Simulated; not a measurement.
Input file:

```yaml
crystal:
  lattice:
    - [21.8, 0.0, 0.0]
    - [0.0, 9.3, 0.0]
    - [0.0, 0.0, 5.8615407134]
  atoms:
    - { symbol: B, position: [0.732855191, 0.5, 0.3333333333] }
    - { symbol: B, position: [0.577618397, 0.5, 0.3333333333] }
    - { symbol: B, position: [0.655236794, 0.5, 0.8333333333] }
    - { symbol: B, position: [0.422381603, 0.5, 0.3333333333] }
    - { symbol: B, position: [0.5, 0.5, 0.8333333333] }
    - { symbol: B, position: [0.267144809, 0.5, 0.3333333333] }
    - { symbol: B, position: [0.344763206, 0.5, 0.8333333333] }
    - { symbol: As, position: [0.655236794, 0.5, 0.1666666667] }
    - { symbol: As, position: [0.732855191, 0.5, 0.6666666667] }
    - { symbol: As, position: [0.5, 0.5, 0.1666666667] }
    - { symbol: As, position: [0.577618397, 0.5, 0.6666666667] }
    - { symbol: As, position: [0.344763206, 0.5, 0.1666666667] }
    - { symbol: As, position: [0.422381603, 0.5, 0.6666666667] }
    - { symbol: As, position: [0.267144809, 0.5, 0.6666666667] }
    - { symbol: H, position: [0.7801290548, 0.5, 0.231824186] }
    - { symbol: H, position: [0.2198709452, 0.5, 0.231824186] }
    - { symbol: H, position: [0.7932386136, 0.5, 0.7963254095] }
    - { symbol: H, position: [0.2067613864, 0.5, 0.7963254095] }
basis:
  ecutwfc: 420
kpoints:
  mp_grid: { grid: [1, 1, 6] }
hamiltonian:
  xc: pbe
scf:
  occupations: { method: gaussian, width: 0.05 }
output:
  forces: true
  stress: true
  eigenvalues: true
  populations: true
  write_density: true
  write_potential: true
  elf: true
  volumetric_format: npy
relax:
  adjacent_minimum: "off"
  f_tol: 0.02
  max_steps: 45
  cell: { fix: [a, b, alpha, beta, gamma], stress_tol: 0.03 }
```

Command:
```bash
dft run input.yaml --threads 4 --pin off --max-ram 11264MiB --backend cpu --events-out ev --progress --plain --runs-dir out
```

These are results of an electronic-structure code, DFT PBE, scalar-relativistic, plane waves, PAW, not measurements.

From the run's log, abridged:

```
Pseudopotentials: kind: paw
Pseudopotential: B, paw, valence charge 3, recommended cutoff 420 eV (normal)
Pseudopotential: As, paw, valence charge 15, recommended cutoff 420 eV (normal)
Pseudopotential: H, paw, valence charge 1, recommended cutoff 420 eV (normal)
Functional definition: PBE
Crystal: 18 atoms, lattice volume = 1188.369 Å³
Basis set: ecut = 420 eV, 23205 PW (Γ), exchange–correlation on 300×128×80 points (8 copies of the dense FFT grid, shifted against one another)
Bands: 83, of which v1, the nominal top of the filled ones, is band 65 counted from 1 (64 counted from 0)
Symmetry: 4 space group operations
Space group: Pmm2 (ITA 25), of the structure as read, at distance tolerance 1.1e-4 Å
k-points: 4 of 6 (time reversal used)
Initial density: superposition of atomic densities (neutral atoms: chi_scale 0, normalization atom), corrected by the library's trained network
Initial wavefunctions: pseudopotential atomic-orbital guess
Functional: x = pbe(κ = 0.804, μ = 0.21951497), c = pbe(β = 0.06672455)
SCF iter   1: F=—  HF=-35142.001110 eV  |F-HF|=—  |Δ(HF+E_count)|=         —  Δρ=1.41e-3  dr2=5.46e-2  ethr=1.77e-3  ⟨swp⟩=6.5  Hψ=1369  notcnv=0  defer=13
SCF iter   2: F=—  HF=-35142.012914 eV  |F-HF|=—  |Δ(HF+E_count)|=   1.18e-2  Δρ=7.47e-4  dr2=2.34e-2  ethr=4.20e-5  ⟨swp⟩=2.8  Hψ=496  notcnv=0  defer=49
SCF iter   3: F=—  HF=-35142.014420 eV  |F-HF|=—  |Δ(HF+E_count)|=   1.51e-3  Δρ=4.26e-4  dr2=5.74e-3  ethr=1.80e-5  ⟨swp⟩=2.2  Hψ=383  notcnv=0  defer=49
SCF iter   4: F=—  HF=-35142.016254 eV  |F-HF|=—  |Δ(HF+E_count)|=   1.83e-3  Δρ=2.21e-4  dr2=1.02e-3  ethr=4.42e-6  ⟨swp⟩=2.0  Hψ=337  notcnv=0  defer=49
SCF iter   5: F=—  HF=-35142.016982 eV  |F-HF|=—  |Δ(HF+E_count)|=   7.28e-4  Δρ=6.73e-5  dr2=7.49e-5  ethr=7.88e-7  ⟨swp⟩=2.0  Hψ=373  notcnv=0  defer=49
SCF iter   6: F=—  HF=-35142.017151 eV  |F-HF|=—  |Δ(HF+E_count)|=   1.69e-4  Δρ=1.81e-5  dr2=5.10e-6  ethr=5.76e-8  ⟨swp⟩=2.0  Hψ=451  notcnv=0  defer=49
SCF iter   7: F=—  HF=-35142.017154 eV  |F-HF|=—  |Δ(HF+E_count)|=   3.07e-6  Δρ=5.84e-6  dr2=4.29e-7  ethr=3.92e-9  ⟨swp⟩=2.0  Hψ=386  notcnv=0  defer=49
SCF iter   8: F=-35142.017155 eV  HF=-35142.017155 eV  |F-HF|=1.88e-7  |Δ(HF+E_count)|=   1.28e-6  Δρ=2.18e-6  dr2=6.86e-8  ethr=7.69e-11  ⟨swp⟩=22.0  Hψ=2840  notcnv=0
SCF 1 converged in 8 iterations: F = -35142.017155 eV  dr2 = 6.86e-8
relax step   1: F+E_penalty+E_count = -35142.01715535 eV  Δ(F+E_penalty+E_count) = +0.000e0 eV  max|allowed force component| = 7.716e-1 eV/Å  Δτ_max = 0.0000 Å  P = -0.184 GPa  Ω = 1188.369 Å³  fix = [a, b, alpha, beta, gamma]  reactions: a -0.345, b +0.014 GPa (8 SCF iters, dr2 threshold 1.00e-7 eV, accepted)
Crystal: 18 atoms, lattice volume = 1193.447 Å³
Basis set: ecut = 420 eV, 23297 PW (Γ), exchange–correlation on 300×128×80 points (8 copies of the dense FFT grid, shifted against one another)
Initial density: handed on by an earlier stage of this run
Initial wavefunctions: those handed on with the density
SCF iter   1: F=—  HF=-35142.129641 eV  |F-HF|=—  |Δ(HF+E_count)|=         —  Δρ=3.55e-3  dr2=8.65e-2  ethr=6.42e-5  ⟨swp⟩=4.5  Hψ=1455  notcnv=0
SCF iter   2: F=—  HF=-35142.118148 eV  |F-HF|=—  |Δ(HF+E_count)|=   1.15e-2  Δρ=1.76e-3  dr2=2.11e-2  ethr=6.42e-5  ⟨swp⟩=3.2  Hψ=487  notcnv=0
SCF iter   3: F=—  HF=-35142.122213 eV  |F-HF|=—  |Δ(HF+E_count)|=   4.07e-3  Δρ=6.39e-4  dr2=3.25e-2  ethr=1.62e-5  ⟨swp⟩=4.0  Hψ=577  notcnv=0
SCF iter   4: F=—  HF=-35142.116643 eV  |F-HF|=—  |Δ(HF+E_count)|=   5.57e-3  Δρ=1.49e-4  dr2=3.82e-4  ethr=1.62e-5  ⟨swp⟩=3.5  Hψ=523  notcnv=0
SCF iter   5: F=—  HF=-35142.116678 eV  |F-HF|=—  |Δ(HF+E_count)|=   3.45e-5  Δρ=6.46e-5  dr2=5.58e-5  ethr=2.94e-7  ⟨swp⟩=2.0  Hψ=468  notcnv=0
SCF iter   6: F=—  HF=-35142.116684 eV  |F-HF|=—  |Δ(HF+E_count)|=   6.07e-6  Δρ=1.66e-5  dr2=3.15e-6  ethr=4.29e-8  ⟨swp⟩=2.0  Hψ=412  notcnv=0
SCF iter   7: F=-35142.116685 eV  HF=-35142.116685 eV  |F-HF|=1.09e-7  |Δ(HF+E_count)|=   1.16e-6  Δρ=5.31e-6  dr2=3.01e-7  ethr=1.38e-9  ⟨swp⟩=17.5  Hψ=3241  notcnv=0
SCF 2 converged in 7 iterations: F = -35142.116685 eV  dr2 = 3.01e-7
relax step   2: F+E_penalty+E_count = -35142.11668505 eV  Δ(F+E_penalty+E_count) = -9.953e-2 eV  max|allowed force component| = 3.151e-1 eV/Å  Δτ_max = 0.1224 Å  P = -0.048 GPa  Ω = 1193.447 Å³  energy of the carried Pulay correction = -7.354e-4 eV  fix = [a, b, alpha, beta, gamma]  reactions: a +0.026, b +0.013 GPa (7 SCF iters, dr2 threshold 1.80e-6 eV, accepted)
Crystal: 18 atoms, lattice volume = 1191.503 Å³
Basis set: ecut = 420 eV, 23265 PW (Γ), exchange–correlation on 300×128×80 points (8 copies of the dense FFT grid, shifted against one another)
SCF iter   1: F=—  HF=-35142.134172 eV  |F-HF|=—  |Δ(HF+E_count)|=         —  Δρ=1.17e-3  dr2=1.23e-2  ethr=8.89e-6  ⟨swp⟩=3.8  Hψ=1209  notcnv=0
SCF iter   2: F=—  HF=-35142.131423 eV  |F-HF|=—  |Δ(HF+E_count)|=   2.75e-3  Δρ=5.42e-4  dr2=2.05e-3  ethr=8.89e-6  ⟨swp⟩=2.0  Hψ=423  notcnv=0
SCF iter   3: F=—  HF=-35142.131312 eV  |F-HF|=—  |Δ(HF+E_count)|=   1.12e-4  Δρ=1.95e-4  dr2=1.04e-3  ethr=1.57e-6  ⟨swp⟩=2.0  Hψ=428  notcnv=0
SCF iter   4: F=—  HF=-35142.131207 eV  |F-HF|=—  |Δ(HF+E_count)|=   1.05e-4  Δρ=6.40e-5  dr2=1.80e-4  ethr=7.98e-7  ⟨swp⟩=2.0  Hψ=417  notcnv=0
SCF iter   5: F=—  HF=-35142.131182 eV  |F-HF|=—  |Δ(HF+E_count)|=   2.53e-5  Δρ=2.80e-5  dr2=6.04e-6  ethr=1.38e-7  ⟨swp⟩=2.0  Hψ=367  notcnv=0
SCF iter   6: F=-35142.131183 eV  HF=-35142.131183 eV  |F-HF|=2.70e-7  |Δ(HF+E_count)|=   9.61e-7  Δρ=9.44e-6  dr2=1.03e-6  ethr=1.38e-9  ⟨swp⟩=17.5  Hψ=3106  notcnv=0
SCF 3 converged in 6 iterations: F = -35142.131183 eV  dr2 = 1.03e-6
relax step   3: F+E_penalty+E_count = -35142.13118267 eV  Δ(F+E_penalty+E_count) = -1.450e-2 eV  max|allowed force component| = 9.112e-2 eV/Å  Δτ_max = 0.0252 Å  P = -0.014 GPa  Ω = 1191.503 Å³  energy of the carried Pulay correction = -4.542e-4 eV  fix = [a, b, alpha, beta, gamma]  reactions: a -0.023, b +0.013 GPa (6 SCF iters, dr2 threshold 1.80e-6 eV, accepted)
Crystal: 18 atoms, lattice volume = 1191.582 Å³
Basis set: ecut = 420 eV, 23273 PW (Γ), exchange–correlation on 300×128×80 points (8 copies of the dense FFT grid, shifted against one another)
SCF iter   1: F=—  HF=-35142.131906 eV  |F-HF|=—  |Δ(HF+E_count)|=         —  Δρ=2.39e-4  dr2=6.55e-4  ethr=5.24e-7  ⟨swp⟩=2.0  Hψ=1055  notcnv=0
SCF iter   2: F=—  HF=-35142.131763 eV  |F-HF|=—  |Δ(HF+E_count)|=   1.43e-4  Δρ=9.49e-5  dr2=8.18e-5  ethr=5.04e-7  ⟨swp⟩=2.0  Hψ=424  notcnv=0
SCF iter   3: F=—  HF=-35142.131791 eV  |F-HF|=—  |Δ(HF+E_count)|=   2.83e-5  Δρ=4.39e-5  dr2=3.27e-5  ethr=6.29e-8  ⟨swp⟩=2.0  Hψ=422  notcnv=0
SCF iter   4: F=—  HF=-35142.131789 eV  |F-HF|=—  |Δ(HF+E_count)|=   1.96e-6  Δρ=1.98e-5  dr2=1.14e-5  ethr=2.52e-8  ⟨swp⟩=2.0  Hψ=412  notcnv=0
SCF iter   5: F=-35142.131788 eV  HF=-35142.131788 eV  |F-HF|=7.38e-8  |Δ(HF+E_count)|=   1.36e-6  Δρ=6.68e-6  dr2=4.08e-7  ethr=3.99e-10  ⟨swp⟩=14.5  Hψ=2740  notcnv=0
SCF 4 converged in 5 iterations: F = -35142.131788 eV  dr2 = 4.08e-7
relax step   4: F+E_penalty+E_count = -35142.13178798 eV  Δ(F+E_penalty+E_count) = -6.053e-4 eV  max|allowed force component| = 1.173e-2 eV/Å  Δτ_max = 0.0049 Å  P = +0.002 GPa  Ω = 1191.582 Å³  energy of the carried Pulay correction = -4.657e-4 eV  fix = [a, b, alpha, beta, gamma]  reactions: a -0.002, b +0.013 GPa (5 SCF iters, dr2 threshold 5.19e-7 eV, accepted)
Initial wavefunctions: pseudopotential atomic-orbital guess (no wavefunctions were taken with the density)
SCF iter   1: F=—  HF=-35142.131743 eV  |F-HF|=—  |Δ(HF+E_count)|=         —  Δρ=1.37e-5  dr2=4.58e-7  ethr=1.06e-7  ⟨swp⟩=4.2  Hψ=2341  notcnv=0
SCF iter   2: F=—  HF=-35142.132090 eV  |F-HF|=—  |Δ(HF+E_count)|=   3.47e-4  Δρ=6.91e-6  dr2=1.41e-7  ethr=3.52e-10  ⟨swp⟩=3.0  Hψ=640  notcnv=0
SCF iter   3: F=—  HF=-35142.132203 eV  |F-HF|=—  |Δ(HF+E_count)|=   1.14e-4  Δρ=3.45e-6  dr2=6.89e-8  ethr=1.09e-10  ⟨swp⟩=2.2  Hψ=425  notcnv=0
SCF iter   4: F=—  HF=-35142.132257 eV  |F-HF|=—  |Δ(HF+E_count)|=   5.38e-5  Δρ=5.47e-7  dr2=1.66e-8  ethr=5.30e-11  ⟨swp⟩=2.5  Hψ=430  notcnv=0
SCF iter   5: F=—  HF=-35142.132256 eV  |F-HF|=—  |Δ(HF+E_count)|=   8.24e-7  Δρ=2.90e-7  dr2=4.09e-10  ethr=1.28e-11  ⟨swp⟩=2.0  Hψ=397  notcnv=0
SCF iter   6: F=-35142.132258 eV  HF=-35142.132257 eV  |F-HF|=3.22e-7  |Δ(HF+E_count)|=   1.15e-6  Δρ=1.09e-7  dr2=5.78e-11  ethr=1.00e-12  ⟨swp⟩=10.2  Hψ=1995  notcnv=0
SCF iter   7: F=-35142.132258 eV  HF=-35142.132258 eV  |F-HF|=6.25e-8  |Δ(HF+E_count)|=   2.60e-7  Δρ=4.24e-8  dr2=7.73e-12  ethr=1.00e-12  ⟨swp⟩=6.8  Hψ=1540  notcnv=0
SCF 5 converged in 7 iterations: F = -35142.132258 eV  dr2 = 7.73e-12
WARN: The output density's exchange-correlation potential varies sharply where the density is thin. Do not read a vacuum level from v_tot or v_xc, or from such a field of the output density. On a cell that repeats whose density bears no net charge and no dipole along the vacuum's axis use v_es (v_loc + v_h of the components); under efield.dipole_correction with no amplitude use v_es + v_field, which holds any external_charges[].barrier, or the levels of the report's work_function block, which leave it out; under a non-zero efield.amplitude the vacuum is tilted and has no level; on a cell that repeats and bears such a dipole with no correction it is tilted too, and efield.dipole_correction wi ...
SCF converged after 7 iterations
an eigenvalue changed by more than its tolerance at an iteration that met the thresholds in force, so the SCF went on 1 time: the last check found none over its tolerance
Free energy (F): -35142.132258 eV
Harris-Foulkes:  -35142.132258 eV  (|F-HF|=6.25e-8)
Internal energy: -35142.132258 eV  (E = F + TS)
E sigma→0 (E₀):  -35142.132258 eV
Fermi energy:    -1.720302 eV
--- Per-component energies (eV) ---
  E_band       = -3121.803818
  E_kinetic    = 1097.119768
  E_local      = -51862.358228  (includes V_loc(G=0)·N_el)
  E_nonlocal   = -4596.204407
  E_hartree    = 25751.328298
  E_xc         = -802.041307
  E_vxc        = -850.377609  (∫ρ·V_xc dr)
  E_paw        = -13408.440773  (= ΣΔE_a)
  E_vpaw       = 1587.364616  (= ΣTr[D̂ρ^β])
  E_aug_tail   = -0.004908  (compensation charges beyond the density's cutoff)
  E_ewald      = 8678.469300
  E_smearing   =  0.000000  (= −TS)
--- Forces (eV/Å), atoms counted from 1 ---
  atom   1  B      0.01168883     0.00000000    -0.00810866
  atom   2  B      0.00089087     0.00000000     0.00047106
  atom   3  B      0.00026284     0.00000000    -0.00084857
  atom   4  B     -0.00089087     0.00000000     0.00047106
  atom   5  B      0.00000000     0.00000000     0.00019077
  atom   6  B     -0.01168883     0.00000000    -0.00810866
  atom   7  B     -0.00026284     0.00000000    -0.00084857
  atom   8  As     0.00197497     0.00000000    -0.00028375
  atom   9  As     0.00413489     0.00000000     0.00039679
  atom  10  As     0.00000000     0.00000000     0.00369097
  atom  11  As    -0.00193942     0.00000000    -0.00029673
  atom  12  As    -0.00197497     0.00000000    -0.00028375
  atom  13  As     0.00193942     0.00000000    -0.00029673
  atom  14  As    -0.00413489     0.00000000     0.00039679
  atom  15  H     -0.01145671     0.00000000     0.00858724
  atom  16  H      0.01145671     0.00000000     0.00858724
  atom  17  H     -0.00373553     0.00000000    -0.00186003
  atom  18  H      0.00373553     0.00000000    -0.00186003
--- Stress (GPa, compression-positive) ---
       -0.001986       0.000000       0.000000
        0.000000       0.014039       0.000000
        0.000000       0.000000      -0.004305
  P = ⅓ Tr σ = 0.0026 GPa (0.026 kbar)
--- Band table (eV) ---
  k-point 0: bands = ["-37.7424", "-37.7424", "-37.7148", "-37.7147", "-37.6959", "-37.6959", "-37.6693", "-37.6693", "-37.6442", "-37.6419", "-37.6388", "-37.6388", "-37.6322", "-37.6313", "-37.6313", "-37.6271", "-37.6176", "-37.6160", "-37.6150", "-37.6148", "-37.5974", "-37.5879", "-37.5865", "-37.5713", "-37.5709", "-37.5522", "-37.5522", "-37.5390", "-37.5390", "-37.5376", "-37.5371", "-37.5288", "-37.5288", "-37.5187", "-37.5187", "-15.7794", "-15.3582", "-14.6701", "-13.8681", "-13.4587", "-13.2250", "-13.2065", "-10.2504", "-10.1246", "-10.0529", "-9.4760", "-8.5734", "-8.2308", "-7.9191", "-7.2686", "-7.2656", "-6.9246", "-6.1443", "-6.0429", "-5.8415", "-5.5379", "-5.3146", "-4.89 ...
  k-point 1: bands = ["-37.7424", "-37.7424", "-37.7148", "-37.7147", "-37.6959", "-37.6959", "-37.6694", "-37.6693", "-37.6442", "-37.6419", "-37.6388", "-37.6388", "-37.6322", "-37.6314", "-37.6311", "-37.6272", "-37.6176", "-37.6160", "-37.6150", "-37.6148", "-37.5974", "-37.5879", "-37.5865", "-37.5713", "-37.5709", "-37.5522", "-37.5521", "-37.5390", "-37.5390", "-37.5375", "-37.5371", "-37.5288", "-37.5288", "-37.5187", "-37.5187", "-15.6860", "-15.2712", "-14.6019", "-13.8607", "-13.7554", "-13.4400", "-13.3389", "-10.1224", "-9.8542", "-9.7587", "-9.7023", "-8.7914", "-8.0714", "-7.6412", "-7.3341", "-7.1332", "-6.6983", "-6.0502", "-6.0281", "-5.7343", "-5.5610", "-5.2113", "-4.9983 ...
  k-point 2: bands = ["-37.7424", "-37.7424", "-37.7148", "-37.7147", "-37.6959", "-37.6959", "-37.6694", "-37.6694", "-37.6441", "-37.6421", "-37.6388", "-37.6388", "-37.6322", "-37.6316", "-37.6308", "-37.6273", "-37.6177", "-37.6160", "-37.6150", "-37.6148", "-37.5973", "-37.5878", "-37.5866", "-37.5713", "-37.5709", "-37.5521", "-37.5521", "-37.5390", "-37.5390", "-37.5375", "-37.5371", "-37.5288", "-37.5288", "-37.5187", "-37.5187", "-15.4105", "-15.0201", "-14.4717", "-14.2882", "-14.0566", "-13.7094", "-13.6138", "-10.0690", "-10.0634", "-9.2959", "-9.2719", "-8.7201", "-8.1011", "-7.1929", "-7.1790", "-6.5819", "-6.4210", "-6.1420", "-5.7536", "-5.5884", "-5.4162", "-5.4090", "-5.189 ...
  k-point 3: bands = ["-37.7424", "-37.7424", "-37.7148", "-37.7147", "-37.6959", "-37.6959", "-37.6694", "-37.6694", "-37.6441", "-37.6421", "-37.6387", "-37.6387", "-37.6322", "-37.6317", "-37.6307", "-37.6274", "-37.6177", "-37.6160", "-37.6150", "-37.6148", "-37.5973", "-37.5878", "-37.5866", "-37.5714", "-37.5709", "-37.5521", "-37.5521", "-37.5390", "-37.5390", "-37.5375", "-37.5371", "-37.5288", "-37.5288", "-37.5187", "-37.5187", "-15.0290", "-14.8933", "-14.7355", "-14.4246", "-14.1976", "-13.8367", "-13.7112", "-10.2145", "-9.9028", "-9.6160", "-8.8451", "-8.4947", "-7.6310", "-7.4994", "-6.6338", "-6.5602", "-6.1437", "-6.0595", "-5.8186", "-5.7372", "-5.7030", "-5.2909", "-5.2039 ...
--- Relaxed structure (4 steps of the walk, 4 accepted, 1 SCFs on fresh bases) ---
  F+E_penalty+E_count = -35142.13225779 eV   max|allowed force component| = 1.169e-2 eV/Å   (the final SCF, on the basis selected at the relaxed cell)
  cell:  # Å, volume = 1191.5820 Å³
    - [21.8, 0.0, 0.0]
    - [0.0, 9.3, 0.0]
    - [0.0, 0.0, 5.87738968]
  atoms:
    - { symbol: B, position: [0.73332659, 0.50000000, 0.33311136] }
    - { symbol: B, position: [0.57778130, 0.50000000, 0.33525705] }
    - { symbol: B, position: [0.65482477, 0.50000000, 0.83682879] }
    - { symbol: B, position: [0.42221869, 0.50000000, 0.33525705] }
    - { symbol: B, position: [0.5, 0.50000000, 0.83673901] }
    - { symbol: B, position: [0.26667340, 0.50000000, 0.33311136] }
    - { symbol: B, position: [0.34517522, 0.50000000, 0.83682879] }
    - { symbol: As, position: [0.65544529, 0.50000000, 0.17054815] }
    - { symbol: As, position: [0.72952807, 0.50000000, 0.65771690] }
    - { symbol: As, position: [0.5, 0.50000000, 0.16883676] }
    - { symbol: As, position: [0.57755187, 0.50000000, 0.66875779] }
    - { symbol: As, position: [0.34455470, 0.50000000, 0.17054815] }
    - { symbol: As, position: [0.42244812, 0.50000000, 0.66875779] }
    - { symbol: As, position: [0.27047192, 0.50000000, 0.65771690] }
    - { symbol: H, position: [0.78134254, 0.50000000, 0.23553602] }
    - { symbol: H, position: [0.21865745, 0.50000000, 0.23553602] }
    - { symbol: H, position: [0.78886881, 0.50000000, 0.78760560] }
    - { symbol: H, position: [0.21113118, 0.50000000, 0.78760560] }
--- Löwdin populations: 18 sites ---
  site symbol q [e]
     0      B      3.4207
     1      B      3.4894
     2      B      3.4841
     3      B      3.4894
     4      B      3.4823
     5      B      3.4207
     6      B      3.4841
     7     As     14.4469
     8     As     14.5460
     9     As     14.4365
    10     As     14.4332
    11     As     14.4469
    12     As     14.4332
    13     As     14.5460
    14      H      0.9083
    15      H      0.9083
    16      H      0.9497
    17      H      0.9497
  spilling = 0.005574 (of n_electrons = 130.000000)
```

The relaxation met its thresholds.

The run took 86 s on 4 threads of Arm Neoverse V2 (shared host), peak memory 1.9 GiB.